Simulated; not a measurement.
The calculation used DFT PBE, scalar-relativistic, plane waves, PAW. All cells share a 420 eV cutoff and Γ-centred k meshes spaced at most about 0.3 Å⁻¹ (2π included). No spin polarisation in the final relaxations.

Temperature and zero-point effects are left out. All come from trial cells, and lower structures may exist.

Question: Order these relaxed structures of SnPb₂Se₃ by energy, lowest first, with the energy over the lowest of them.
A.

```cif
data_structure
_symmetry_space_group_name_H-M 'Cmcm'
_symmetry_Int_Tables_number 63
_cell_length_a 4.3238
_cell_length_b 12.2955
_cell_length_c 13.2649
_cell_angle_alpha 90.000
_cell_angle_beta 90.000
_cell_angle_gamma 90.000
_cell_volume 705.21
loop_
_atom_site_label
_atom_site_type_symbol
_atom_site_symmetry_multiplicity
_atom_site_Wyckoff_symbol
_atom_site_fract_x
_atom_site_fract_y
_atom_site_fract_z
_atom_site_occupancy
Sn1 Sn 4 c 0.50000 0.36715 0.75000 1
Pb1 Pb 8 f 0.50000 0.36787 0.08278 1
Se1 Se 8 f 0.50000 0.13624 0.08720 1
Se2 Se 4 c 0.50000 0.14564 0.75000 1
```

B.

```cif
data_structure
_symmetry_space_group_name_H-M 'P-3m1'
_symmetry_Int_Tables_number 164
_cell_length_a 4.3608
_cell_length_b 4.3608
_cell_length_c 10.6884
_cell_angle_alpha 90.000
_cell_angle_beta 90.000
_cell_angle_gamma 120.000
_cell_volume 176.03
loop_
_atom_site_label
_atom_site_type_symbol
_atom_site_symmetry_multiplicity
_atom_site_Wyckoff_symbol
_atom_site_fract_x
_atom_site_fract_y
_atom_site_fract_z
_atom_site_occupancy
Sn1 Sn 1 b 0.00000 0.00000 0.50000 1
Pb1 Pb 2 d 0.66667 0.33333 0.83057 1
Se1 Se 1 a 0.00000 0.00000 0.00000 1
Se2 Se 2 d 0.66667 0.33333 0.33994 1
```

Answer: B (0 meV/atom), A (32 meV/atom). Forms: B Sn and Pb ordered on rock salt sites, P-3m1; A Cmcm. Counting Se atoms around Pb and Sn (those within 1.25 times the shortest such distance or 1.15 times the sum of covalent radii; a plus sign parts nearer from farther groups): B has Sn 6, Pb 6; A has Sn 1+4, Pb 5.

No dispersion correction is applied, so the spacing and binding between layers, chains or molecules are poorly described (Cmcm), and this can change margins and order among such cells. Spin–orbit coupling, which can matter for Pb, is left out. Cells relaxed within their symmetry can be saddle points. Some structure types and database cells were kept out of the candidates from the start, so a known form may be missing.

Run times: of two of the runs behind this (PBE cell relaxation; inputs of 6 to 12 atoms), the shorter needed 3 min of wall time and the longer 5.1 min, on one thread of Intel Xeon Platinum 8375C (Ice Lake). Launch command: `dft run input.yaml --threads 1 --pin off --max-ram 2560MiB --backend cpu --events-out ev --progress --plain --runs-dir out`. The hosts were shared with other jobs. The program was a development build.
